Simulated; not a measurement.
All numbers below come from an electronic-structure code, DFT PBE, scalar-relativistic, plane waves, PAW. The final run on the 12-atom cell used 420 eV, a Γ-centred 10×10×4 mesh, 0.10 eV smearing and no spin polarisation.

The zero of energy is the elements' standard structures at the same level (O₂ as a molecule); no fitted shifts are applied.

**Question.** Propose a candidate for a monoclinic metal made of Nb, O and Sc, with a formation energy near −2.05 eV/atom and a density near 5.79 g/cm³, in a cell of 12 atoms.

**Answer.** ScNb₂O₃, space group Cc (No. 9). Sc is surrounded by 5 O at 2.08–2.34 Å, 7 Nb at 2.98–3.42 Å, 2 O at 3.49–3.53 Å, 1 Nb at 3.61 Å and 1 O at 3.73 Å; around Nb on its first site lie 1 O at 2.02 Å, 3 O at 2.16–2.26 Å, 3 Nb at 2.79–2.94 Å, 1 Sc at 3.05 Å, 2 Sc at 3.25–3.29 Å, 1 O at 3.50 Å, 1 Sc at 3.61 Å, 1 O at 3.62 Å and 1 O at 3.82 Å; around Nb on its second site lie 5 O at 2.08–2.21 Å, 3 Nb at 2.79–2.94 Å, 3 Sc at 2.98–3.17 Å and 1 Sc at 3.42 Å; around O on its first site lie 4 Nb at 2.08–2.26 Å and 1 Sc at 2.29 Å; 2 more sites not described.

```cif
data_structure
_symmetry_space_group_name_H-M 'Cc'
_symmetry_Int_Tables_number 9
_cell_length_a 6.2125
_cell_length_b 5.0790
_cell_length_c 10.1518
_cell_angle_alpha 90.000
_cell_angle_beta 94.025
_cell_angle_gamma 90.000
_cell_volume 319.53
loop_
_atom_site_label
_atom_site_type_symbol
_atom_site_symmetry_multiplicity
_atom_site_Wyckoff_symbol
_atom_site_fract_x
_atom_site_fract_y
_atom_site_fract_z
_atom_site_occupancy
Sc1 Sc 4 a 0.29649 0.72605 0.00742 1
Nb1 Nb 4 a 0.65269 0.76827 0.78893 1
Nb2 Nb 4 a 0.73012 0.25080 0.67078 1
O1 O 4 a 0.42626 0.08121 0.70073 1
O2 O 4 a 0.61502 0.88365 0.97649 1
O3 O 4 a 0.52953 0.59132 0.60561 1
```

| Quantity | Value |
| --- | --- |
| Volume per atom | 13.31 Å³ |
| Density | 5.79 g/cm³ |
| Formation energy | −2.05 eV/atom |
| Gap on the 10×10×4 mesh of the 12-atom cell | 0 eV (a metal) |

The structure comes from a generated guess, relaxed at this level; another structure or a mixture of phases may lie lower. The answer needn't be unique; the calculation gave this one.

This cell was reached by moving the atoms of another relaxed cell at random and relaxing again, last within the group found; it had no such test of its own. Another cell of ScNb2O3 relaxed alike, in P6_3/mcm, lies 24 meV/atom lower, so this cell isn't the stable form at this level.

Wall time of the runs with 12 atoms in the input, where recorded: PBE single point (2 runs), 7.4 to 22 s each; PBE cell relaxation (4 runs), 14 s to 5.8 min each. They ran on one thread of AMD EPYC 9R45 (Zen 5). Launch command: `dft run input.yaml --threads 1 --pin off --max-ram 2560MiB --backend cpu --events-out ev --progress --plain --runs-dir out`. Each time covers all that its run computed. The hosts were shared, so the times are rough. The program was a development build.
